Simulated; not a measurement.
Input

```yaml
crystal:
  lattice:
    - [-1.9605830359, 1.9604248686, 1.353829179]
    - [1.9604248686, -1.9605830359, 1.353829179]
    - [3.230325688, 3.230325688, -1.3541188627]
  atoms:
    - { symbol: Mo, position: [0.9999662344, 3.37656e-05, 0.0] }
    - { symbol: Mo, position: [0.7500337656, 0.2499662344, 0.5] }
hamiltonian:
  xc: lda
  pseudopotentials:
    kind: paw
    paw:
      Mo: "pseudopotentials/Mo.paw"
basis:
  ecutwfc: 420
  fft_grid_basis: typed
kpoints:
  mp_grid: { grid: [16, 16, 8], shift: [0, 0, 0] }
magnetization:
  spin_polarized: false
scf:
  occupations: { method: fermi_dirac, width: 0.1 }
  lower_state_search: "off"
output:
  stress: true
```

Output

```
Warning: the record states the generating functional pbe (its physics header spells it `PBE`), which answers neither for hamiltonian.xc's functional nor for the lda family's — results may be inconsistent (PPs are generated against a specific XC)
Engine: dft, aarch64-unknown-linux-gnu
Pseudopotentials: kind: paw
Pseudopotential: Mo, paw, valence charge 14, recommended cutoff 420 eV (normal) 
Functional definition: SPW92
  exchange = slater_x
  correlation = pw_c
Crystal: 2 atoms, lattice volume = 34.295 Å³
Basis set: ecut = 420 eV, 667 PW (Γ)
Bands: 18, of which v1, the nominal top of the filled ones, is band 14 counted from 1 (13 counted from 0)
Symmetry: 4 space group operations
Space group: C2/c (ITA 15), of the structure as read, at distance tolerance 3.2e-5 Å
k-points: 554 of 2048
Non-local potential: Mo, projectors of the file, l = 0: 3, l = 1: 2, l = 2: 2, l = 3: 1
PAW form: soft (Blöchl's): semilocal exchange-correlation on the pseudo side does not see the compensation charge
PAW frozen core: Mo, regenerated for the run's functional, and the local potential with it (the file was generated under x = pbe(κ = 0.804, μ = 0.2195149727645171), c = pbe(β = 0.06672455060314922))
PAW one-centre angular grid: Mo, 590 points (default); XC on 64 Gauss nodes
Initial density: superposition of atomic densities (neutral atoms: chi_scale 0, normalization atom), corrected by the library's trained network
Initial wavefunctions: pseudopotential atomic-orbital guess
Functional: x = slater, c = lda
SCF iter   1: F=—  HF=-9684.959385 eV  |F-HF|=—  |Δ(HF+E_count)|=         —  Δρ=7.26e-3  dr2=4.77e-3  ethr=1.77e-3  ⟨swp⟩=5.1  Hψ=45539  notcnv=0
SCF iter   2: F=—  HF=-9684.958759 eV  |F-HF|=—  |Δ(HF+E_count)|=   6.27e-4  Δρ=3.98e-3  dr2=1.46e-3  ethr=1.70e-5  ⟨swp⟩=1.2  Hψ=14854  notcnv=0
SCF iter   3: F=—  HF=-9684.958582 eV  |F-HF|=—  |Δ(HF+E_count)|=   1.77e-4  Δρ=3.86e-4  dr2=4.20e-5  ethr=5.21e-6  ⟨swp⟩=2.0  Hψ=17440  notcnv=0
SCF iter   4: F=—  HF=-9684.958567 eV  |F-HF|=—  |Δ(HF+E_count)|=   1.44e-5  Δρ=7.68e-5  dr2=9.54e-7  ethr=1.50e-7  ⟨swp⟩=2.0  Hψ=16562  notcnv=0
iter 5 did not close the SCF: its close was put off for the readings that it lacked (scf_convergence_deferred on its scf_iter line)
SCF iter   5: F=-9684.958568 eV  HF=-9684.958568 eV  |F-HF|=2.47e-8  |Δ(HF+E_count)|=   3.22e-7  Δρ=1.37e-5  dr2=4.04e-8  ethr=3.41e-9  ⟨swp⟩=1.4  Hψ=11634  notcnv=0
SCF iter   6: F=-9684.958568 eV  HF=-9684.958568 eV  |F-HF|=1.12e-9  |Δ(HF+E_count)|=   8.39e-9  Δρ=3.24e-6  dr2=1.63e-9  ethr=1.44e-10  ⟨swp⟩=1.9  Hψ=32911  notcnv=0
SCF 1 converged in 6 iterations: F = -9684.958568 eV  dr2 = 1.63e-9
SCF converged after 6 iterations
Free energy (F): -9684.958568 eV
Harris-Foulkes:  -9684.958568 eV  (|F-HF|=1.12e-9)
Internal energy: -9684.904730 eV  (E = F + TS)
E sigma→0 (E₀):  -9684.931649 eV
Entropy (-TS):   -0.053838 eV (-26.919 meV/atom)
Fermi energy:    18.438585 eV
--- Per-component energies (eV) ---
  E_band       = -173.490445
  E_kinetic    = 876.419102
  E_local      = -1728.225559  (includes V_loc(G=0)·N_el)
  E_nonlocal   = 295.373891
  E_hartree    = 565.531387
  E_xc         = -362.231452
  E_vxc        = -453.893975  (∫ρ·V_xc dr)
  E_paw        = -6178.329471  (= ΣΔE_a)
  E_vpaw       = -294.225144  (= ΣTr[D̂ρ^β])
  E_aug_tail   = 0.000059  (compensation charges beyond the density's cutoff)
  E_ewald      = -3154.388320
  E_core_change = 0.945632  (= ΣΔE_core)
  E_smearing   = -0.053838  (= −TS)
  E_closure    = 0.000000  (closes the sum)
  Σ components = -9684.958568   (vs F -9684.958568, Δ=0.00e0)
--- Stress (GPa, compression-positive) ---
      -24.469026      -1.145537      -0.006630
       -1.145537     -24.469026      -0.006630
       -0.006630      -0.006630     -24.825417
  P = ⅓ Tr σ = -24.5878 GPa (-245.878 kbar)
```

Timing: the run behind this (2 atoms in its input) took 6.9 s of wall time on 2 threads (processor not recorded). The program was a development build.
